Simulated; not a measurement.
Sc, fcc: geometry optimisation

Computed with DFT, RPBE, plane waves (420 eV) with PAW, scalar-relativistic. The PAW files were generated under PBE, with cores re-solved for the functional.

k-point mesh 12×12×12, Fermi-Dirac smearing 0.1 eV, no spin polarisation. Cell and atoms relax.

Starting structure:

```
Sc
1.0
     0.00000    2.32086    2.32086
     2.32086    0.00000    2.32086
     2.32086    2.32086    0.00000
Sc
1
Cartesian
  0.0000 0.0000 0.0000
```

Problem. The pressure at the start is 1.6 GPa. By how much does the volume change?

Solution. From 25.00 to 25.80 Å³ per atom, 3.2 %. The final cell has a = 4.691 Å.

Problem. How much energy does the relaxation gain?

Solution. 3.9 meV per atom.

Path of the relaxation (the plane waves are chosen anew near the end, which can shift the energy a little):

```csv
step,E − E(final) (meV/atom),V (Å³/atom),P (GPa),max force (eV/Å)
0,3.87,25.002,1.59,0.000
1,0.18,25.859,-0.11,0.000
2,0.16,25.803,0.00,0.000
3,0.00,25.803,0.00,0.000
```

Run time: the RPBE relaxation behind this took 2.8 s of wall time on 2 threads of Intel Xeon Platinum 8488C (Sapphire Rapids). The host was shared, so the time is rough. The program was a development build.
